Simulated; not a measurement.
Level of theory: DFT PBE, scalar-relativistic, plane waves, PAW. Settings: cutoff 420 eV, Γ-centred meshes spaced at most about 0.3 Å⁻¹, and about 0.25 Å⁻¹ or finer for metals (2π included), Gaussian smearing. No spin polarisation.

These are static total energies at zero pressure.

Compare these two cells of Si2B3, each relaxed at this level.

1.

```cif
data_structure
_symmetry_space_group_name_H-M 'P4_2cm'
_symmetry_Int_Tables_number 101
_cell_length_a 4.4793
_cell_length_b 4.4793
_cell_length_c 5.5405
_cell_angle_alpha 90.000
_cell_angle_beta 90.000
_cell_angle_gamma 90.000
_cell_volume 111.16
loop_
_atom_site_label
_atom_site_type_symbol
_atom_site_symmetry_multiplicity
_atom_site_Wyckoff_symbol
_atom_site_fract_x
_atom_site_fract_y
_atom_site_fract_z
_atom_site_occupancy
Si1 Si 4 d 0.29704 0.29704 0.48247 1
B1 B 4 d 0.73823 0.73823 0.85147 1
B2 B 2 a 0.00000 0.00000 0.35451 1
```

2.

```cif
data_structure
_symmetry_space_group_name_H-M 'Cm'
_symmetry_Int_Tables_number 8
_cell_length_a 6.0807
_cell_length_b 3.1371
_cell_length_c 5.6052
_cell_angle_alpha 90.000
_cell_angle_beta 98.706
_cell_angle_gamma 90.000
_cell_volume 105.69
loop_
_atom_site_label
_atom_site_type_symbol
_atom_site_symmetry_multiplicity
_atom_site_Wyckoff_symbol
_atom_site_fract_x
_atom_site_fract_y
_atom_site_fract_z
_atom_site_occupancy
Si1 Si 2 a 0.06726 0.00000 0.33022 1
Si2 Si 2 a 0.38662 0.50000 0.78802 1
B1 B 2 a 0.21165 0.00000 0.94982 1
B2 B 2 a 0.25832 0.50000 0.11782 1
B3 B 2 a 0.24515 0.50000 0.43911 1
```

Question: Which would you expect to be lower, and how large is the difference?

Answer: Cell 2 is lower, by 69 meV/atom. Cell 1 has space group P4_2cm (No. 101), 11.1 Å³/atom and no gap on its mesh; cell 2 has space group Cm (No. 8), 10.6 Å³/atom and no gap. Counting B atoms around Si (those within 1.25 times the shortest such distance or 1.15 times the sum of covalent radii; a plus sign parts nearer from farther groups; a slash parts the counts of unlike sites), cell 1 has Si 4 and cell 2 has Si 5/4+3. Cell 1 holds B–B units of three or more atoms (shortest 1.66 Å); cell 2 holds B–B chains (shortest 1.81 Å). The denser one is the lower, and pressure would at first widen the difference. Even the lower one lies +0.37 eV/atom against the reference forms of the elements (uncorrected), so neither is stable at this level. Both come from invented guesses. The lowest form computed isn't among them: it has space group P-3m1 (No. 164), 9.5 Å³/atom and lies 70 meV/atom below the best shown.

Cells relaxed within their symmetry can be saddle points. Some candidate types were left out of the draw beforehand, so a known form may be missing.
